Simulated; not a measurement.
All numbers below come from an electronic-structure code, DFT PBE, scalar-relativistic, plane waves, PAW. All cells share a 420 eV cutoff and Γ-centred k meshes spaced at most about 0.3 Å⁻¹ (about 0.25 or finer for metals, 2π included). No spin polarisation.

All energies are static (0 K, no zero-point motion).

Task: Order these relaxed structures of Bi3O by energy, lowest first, with the energy over the lowest of them.
A. Space group Fm-3m (No. 225), cubic, a = 7.355 Å. Bi on a site of symmetry m-3m is surrounded by 8 Bi at 3.18 Å and 6 O at 3.68 Å; Bi on a site of symmetry -43m has 4 Bi at 3.18 Å, 4 O at 3.18 Å and 6 Bi at 3.68 Å; O is surrounded by 8 Bi at 3.18 Å and 6 Bi at 3.68 Å (long contacts).
B. Space group R3 (No. 146), trigonal, a = 7.306 Å, c = 8.053 Å. Bi has 1 O at 2.28 Å and 2 Bi at 3.16 Å; around O lie 3 Bi at 2.28 Å.

Result: B (0 meV/atom), A (407 meV/atom). Forms: B R3; A BiF3 (D0_3) type, Fm-3m. Counting Bi atoms around O (those within 1.25 times the shortest such distance or 1.15 times the sum of covalent radii; a plus sign parts nearer from farther groups; the shortest distance is added where it is long for a bond): B has O 3; A has O 8+6 from 3.2 Å. Origin: A, invented; B, invented, then shaken at random and relaxed again.

These runs have no spin–orbit coupling, which can matter for Bi. In R3, Fm-3m an odd number of electrons in the primitive cell allows no gap without spin; a larger cell or a magnetic state could open one. Cells relaxed within their symmetry can be saddle points. Some types were kept out of the candidates beforehand, so the set may lack a known form.
